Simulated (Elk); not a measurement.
## Structural energies of virtual metals along a row

Elk 11.2.3 (with local patches), all-electron APW+lo under PBE, scalar-relativistic bands without spin–orbit coupling, R·Kmax = 7.5, k spacing 0.17 Å⁻¹, smearing 0.05 to 0.08 eV. Each row is a metal of one kind of atom with the nuclear charge Z (fractional values are virtual atoms), in bcc, fcc and hcp (c/a = 1.62) at the volume given, which was set and not relaxed, so trends mix Z with V. N(EF) comes from the interpolated density of states. Spin is left out. Energies are extrapolated to zero smearing and carry up to 10 meV/atom of mesh noise.

```json
{"Z": "39.00", "V (Å³/atom)": "34.59", "fcc − bcc (meV/atom)": "?", "hcp − bcc (meV/atom)": "?", "N(EF) bcc (states/eV)": "2.57", "sphere radius (bohr)": "2.60"}
{"Z": "40.18", "V (Å³/atom)": "19.76", "fcc − bcc (meV/atom)": "36", "hcp − bcc (meV/atom)": "44", "N(EF) bcc (states/eV)": "1.58", "sphere radius (bohr)": "2.60"}
{"Z": "44.72", "V (Å³/atom)": "12.29", "fcc − bcc (meV/atom)": "-567", "hcp − bcc (meV/atom)": "?", "N(EF) bcc (states/eV)": "1.85", "sphere radius (bohr)": "2.26"}
{"Z": "46.00", "V (Å³/atom)": "13.53", "fcc − bcc (meV/atom)": "-56", "hcp − bcc (meV/atom)": "-9", "N(EF) bcc (states/eV)": "1.10", "sphere radius (bohr)": "2.33"}
{"Z": "47.45", "V (Å³/atom)": "21.21", "fcc − bcc (meV/atom)": "-8", "hcp − bcc (meV/atom)": "-14", "N(EF) bcc (states/eV)": "0.30", "sphere radius (bohr)": "2.60"}
{"Z": "49.83", "V (Å³/atom)": "27.92", "fcc − bcc (meV/atom)": "-24", "hcp − bcc (meV/atom)": "-14", "N(EF) bcc (states/eV)": "0.61", "sphere radius (bohr)": "2.60"}
```

(1) What belongs in the row "39.00", column "fcc − bcc (meV/atom)"?

(2) Fill in "hcp − bcc (meV/atom)" for the row "44.72".

(3) Give the missing entry: row "39.00", column "hcp − bcc (meV/atom)".

Results:

(1) -93.

(2) -546.

(3) -116.

Run times: 18 timed runs behind this took 11 to 50 s of wall time each (median 19 s), on one thread of Arm Neoverse V1 or Intel Xeon Platinum 8488C (Sapphire Rapids). Launch command: `OMP_NUM_THREADS=1 elk`. The hosts were shared with other jobs.
